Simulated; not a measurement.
## Relaxing Ba₂Os

These are results of an electronic-structure code, DFT PBE, scalar-relativistic, plane waves, PAW, not measurements. Cutoff 420 eV, Γ-centred k mesh, Gaussian smearing, no spin polarisation in the final step.

The start puts Ba₂Os on the sites of a reported Th2Ag cell (I4/mcm, No. 140), with Os in place of Ag, Ba in place of Th, at a guessed volume.

```
CELL_PARAMETERS angstrom
-3.91835 3.91835 3.01658
3.91835 -3.91835 3.01658
3.91835 3.91835 -3.01658
ATOMIC_POSITIONS crystal
Ba 0.15850 0.65850 0.81700
Ba 0.65850 0.84150 0.50000
Ba 0.84150 0.34150 0.18300
Ba 0.34150 0.15850 0.50000
Os 0.75000 0.75000 0.00000
Os 0.25000 0.25000 0.00000
```

Cell and atoms relax at zero pressure; the relaxation can't lower the symmetry of the start. After a coarse first stage the cell is made exact in the group found at 0.06 Å.

The zero of energy is the elements' standard structures at the same level; no fitted shifts are applied.

**Question.** Describe the relaxed structure.

**Answer.** It keeps I4/mcm (No. 140). Conventional cell: a = 8.647 Å, c = 5.208 Å. Ba has 2 Ba at 3.30 Å and 4 Os at 3.47 Å (next Ba at 3.89 Å); Os has 2 Os at 2.60 Å.

Space group I4/mcm (No. 140). a = 8.647 Å, b = 8.647 Å, c = 5.208 Å, α = 90.00°, β = 90.00°, γ = 90.00°
```
atom site symmetry x y z
  Ba    8h m.2m  0.1669  0.6669  0.0000
  Os    4a       422  0.0000  0.0000  0.2500
```

**Question.** What are its volume, energy, density and gap?

**Answer.** The volume per atom is 32.45 Å³ and the density is 7.93 g/cm³. The energy over the elements is 0.59 eV/atom. The gap on the 8×8×8 mesh is 0 eV (a metal).

The final run used a 8×8×8 mesh on its 6-atom cell and 0.10 eV smearing. The k mesh leaves about 4 meV/atom of noise in metals. Spin–orbit coupling is left out. A structure relaxed within its symmetry needn't be a true minimum. The steps took of the order of 4 core-minutes in all.